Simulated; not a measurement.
Level of theory: DFT PBE, scalar-relativistic, plane waves, PAW. All cells share a 420 eV cutoff and Γ-centred k meshes spaced at most about 0.3 Å⁻¹ (about 0.25 or finer for metals, 2π included). No spin polarisation in the final relaxations.

These are static total energies at zero pressure.

Two relaxed structures of Sc2SiF2:

1.

```xyz
5
Lattice="3.7471 0.0000 0.0000 -1.8735 3.2450 0.0000 0.0000 0.0000 6.3831" Properties=species:S:1:pos:R:3 pbc="T T T"
Sc    0.0000    2.1634    1.5868
Sc    1.8735    1.0817    4.7963
Si    0.0000    0.0000    0.0000
F     0.0000    2.1634    3.8480
F     1.8735    1.0817    2.5351
```

2.

```xyz
10
Lattice="4.0114 0.0000 0.0000 0.0000 4.0114 0.0000 0.0000 0.0000 9.1727" Properties=species:S:1:pos:R:3 pbc="T T T"
Sc    0.0000    0.0000    4.5864
Sc    2.0057    2.0057    4.5864
Sc    0.0000    2.0057    7.8378
Sc    2.0057    0.0000    1.3349
Si    0.0000    2.0057    2.4859
Si    2.0057    0.0000    6.6869
F     0.0000    0.0000    0.0000
F     2.0057    2.0057    0.0000
F     0.0000    2.0057    5.5238
F     2.0057    0.0000    3.6489
```

Question: Which form is favoured at zero pressure, and by what margin per atom?

Answer: Cell 1 is lower, by 0.36 eV/atom. Cell 1 has space group P-3m1 (No. 164), 15.5 Å³/atom and no gap on its mesh; cell 2 has space group P4/nmm (No. 129), 14.8 Å³/atom and no gap. The shortest distance is 2.26 Å (Sc–F) in cell 1 and 2.21 Å (Sc–F) in cell 2. The lower one is the more open, so pressure narrows the difference. In cell 1, around Sc lie 4 F at 2.26–2.36 Å and 3 Si at 2.68 Å; Si has 6 Sc at 2.68 Å; around F lie 4 Sc at 2.26–2.36 Å and 3 F at 2.53 Å. In cell 2, Sc on a site of symmetry -4m2 has 4 F at 2.21 Å, 4 Sc at 2.84 Å and 4 Si at 2.90 Å; around Si lie 8 Sc at 2.90–3.06 Å and 9 F at 3.04–3.19 Å; F on a site of symmetry -4m2 is surrounded by 4 Sc at 2.41 Å, 4 F at 2.84 Å and 4 Si at 3.19 Å; 2 more sites not described. Both come from invented guesses. A third cell relaxed alike, in I4/mmm, lies 23 meV/atom below the lower of the two.

The zero gap of P-3m1 may come from the functional, which often closes small gaps, or the cell may be a true semimetal. Cells relaxed within their symmetry can be saddle points.

Cost: 3 of the runs behind this (PBE cell relaxation; inputs of 5 to 10 atoms) needed 3 to 8.5 min of wall time each, on one thread of Intel Xeon at 2.5 GHz (Skylake/Cascade Lake). Launch command: `dft run input.yaml --threads 1 --pin off --max-ram 2560MiB --backend cpu --events-out ev --progress --plain --runs-dir out`. The hosts were shared with other jobs. The program was a development build.
